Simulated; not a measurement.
**Structure search for GaSb3**

The calculation used DFT PBE, scalar-relativistic, plane waves, PAW. Settings: cutoff 420 eV, Γ-centred meshes spaced at most about 0.3 Å⁻¹, and about 0.25 Å⁻¹ or finer for metals (2π included), Gaussian smearing. No spin polarisation.

The zero of energy is the elements' standard structures at the same level; no fitted shifts are applied.

Temperature and zero-point effects are left out. Larger cells and other orderings weren't all tried, so the list isn't exhaustive. The k mesh leaves some 4 meV/atom of noise in the energy of each metallic cell. Spin–orbit coupling, which can matter for Sb, is left out.

Invented guesses and database cells were relaxed alike, and ends that match in structure were merged. ΔE counts from the first row. Coordination counts Sb atoms around Ga (those within 1.25 times the shortest such distance or 1.15 times the sum of covalent radii; a plus sign parts nearer from farther groups; the shortest distance is added where it is long for a bond). The ends were matched against large subsets of the Crystallography Open Database and the Materials Project, so a missing match doesn't prove that a structure is unreported.

```
#                reached from          type and space group  atoms  Å³/atom       coordination  ΔE (meV/atom)  gap on mesh (eV)       in databases
1                 random cell               Im-3m (No. 229)      4     27.6               Ga 6              0              0.00           no match
2                 random cell                 Cmmm (No. 65)      4     27.0               Ga 8             45              0.00           no match
3  anti-Na3As type (P6_3/mmc)            P6_3/mmc (No. 194)      8     28.4               Ga 3             73              0.00           no match
4         Cu3Pd type (P4/mmm)              P4/mmm (No. 123)      4     26.3   Ga 12 from 3.3 Å            125              0.00           no match
5    a Materials Project cell  BiF3 (D0_3), Fm-3m (No. 225)      4     25.7  Ga 8+6 from 3.2 Å            130              0.00  Materials Project
6            A15 type (Pm-3n)          A15, Pm-3n (No. 223)      8     26.6   Ga 12 from 3.3 Å            246              0.00           no match
7                 random cell               P-6m2 (No. 187)      4     30.9               Ga 5            263              0.00           no match
```

The lowest: Space group Im-3m (No. 229), cubic, a = 6.043 Å. Ga has 6 Sb at 3.02 Å; Sb is surrounded by 2 Ga at 3.02 Å and 4 Sb at 3.02 Å. Its energy over the elements is +0.07 eV/atom. It can't be a ground state, since the elements alone are lower. It is an invented cell; the lowest one relaxed from a database has the BiF3 (D0_3) type, space group Fm-3m (No. 225) and lies 130 meV/atom higher.

```cif
data_structure
_symmetry_space_group_name_H-M 'Im-3m'
_symmetry_Int_Tables_number 229
_cell_length_a 6.0434
_cell_length_b 6.0434
_cell_length_c 6.0434
_cell_angle_alpha 90.000
_cell_angle_beta 90.000
_cell_angle_gamma 90.000
_cell_volume 220.72
loop_
_atom_site_label
_atom_site_type_symbol
_atom_site_symmetry_multiplicity
_atom_site_Wyckoff_symbol
_atom_site_fract_x
_atom_site_fract_y
_atom_site_fract_z
_atom_site_occupancy
Ga1 Ga 2 a 0.00000 0.00000 0.00000 1
Sb1 Sb 6 b 0.50000 0.00000 0.00000 1
```

The second: Space group Cmmm (No. 65), orthorhombic, a = 6.043 Å, b = 6.337 Å, c = 5.644 Å. Ga is surrounded by 8 Sb at 3.02–3.24 Å; Sb on a site of symmetry m2m is surrounded by 6 Sb at 3.02–3.24 Å and 2 Ga at 3.24 Å; Sb on a site of symmetry mmm is surrounded by 4 Ga at 3.02–3.17 Å and 4 Sb at 3.24 Å. Counting Sb atoms around Ga, the first has Ga 6 and the second has Ga 8. The first holds Sb–Sb bonds in all directions (shortest 3.02 Å); the second holds Sb–Sb nets (shortest 3.02 Å). Cells relaxed within their symmetry can be saddle points. Some structure types and database cells were kept out of the candidates from the start, so a known form may be missing.

The lowest cell is an ordered simple cubic arrangement, with Ga and Sb sharing the sites of one six-coordinate network. This is the undistorted parent of elemental antimony's layered structure, and its right-angled contacts suit σ bonding through p orbitals, with the Sb 5s pairs largely inert. That probably explains why it lies below the close-packed types, whose many long contacts make poor use of directional p bonds. Openness alone doesn't help, however: the P-6m2 cell has the largest volume per atom and is the highest of all.

Ga brings fewer p electrons than Sb, leaving the network short of half filling, in keeping with its metallic character. The equal bonds are fixed by the cubic symmetry, so they don't show that the Peierls distortion of antimony is suppressed.

The elements are also a lenient reference. Zinc-blende GaSb is a stable compound with tetrahedral, octet-satisfying bonds, so the relevant decomposition is into GaSb and Sb, against which this composition should be less favourable still.
